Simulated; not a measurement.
Below is a relaxed structure of CdTe. The cell was found from a structure generator's guess, not taken from experiment.

The calculation used DFT PBE, scalar-relativistic, plane waves, PAW. Cutoff 420 eV, Γ-centred mesh, Gaussian smearing, no spin polarisation.

```
Cd Te
1.0
     8.07474    0.00000    0.00000
     0.00000    8.07474    0.00000
     0.00000    0.00000    4.69323
Cd Te
4 4
Direct
  0.67574 0.67574 0.00000
  0.17574 0.82426 0.50000
  0.82426 0.17574 0.50000
  0.32426 0.32426 0.00000
  0.81662 0.81662 0.50000
  0.18338 0.18338 0.50000
  0.68338 0.31662 0.00000
  0.31662 0.68338 0.00000
```

Formation energies are uncorrected and refer to the elements' standard structures at the same level.

Question: Find its symmetry and describe it.

Answer: P4_2/mnm (No. 136). Conventional cell: a = 8.075 Å, c = 4.693 Å. Cd is surrounded by 4 Te at 2.85–2.90 Å; Te is surrounded by 4 Cd at 2.85–2.90 Å.

Question: How far does it lie from the elements in energy?

Answer: −0.427 eV/atom. Whether it is stable depends on the other phases of the system, which aren't compared here.

Question: Is it a metal?

Answer: No, the gap on the 4×4×6 mesh is 0.71 eV.

The last run used a 4×4×6 mesh (in the run's order of axes) for its 8-atom cell and Gaussian smearing of 0.02 eV. These runs have no spin–orbit coupling, which can matter for Te. Kohn–Sham gaps at this level usually fall short of measured ones. The missing spin–orbit coupling can work the other way here. The reference form of Te is held partly by dispersion forces, which this level lacks. A structure relaxed within its symmetry needn't be a true minimum.

Wall-clock times with 8 atoms in the input, where recorded: PBE single point, 3.6 s; PBE cell relaxation, 21 s. They ran on 4 threads of Arm Neoverse V2. Launch command: `dft run input.yaml --threads 4 --pin off --max-ram 8192MiB --backend cpu --events-out ev --progress --plain --runs-dir out`. Each time covers all that its run computed. The hosts were shared with other jobs. The program was a development build.
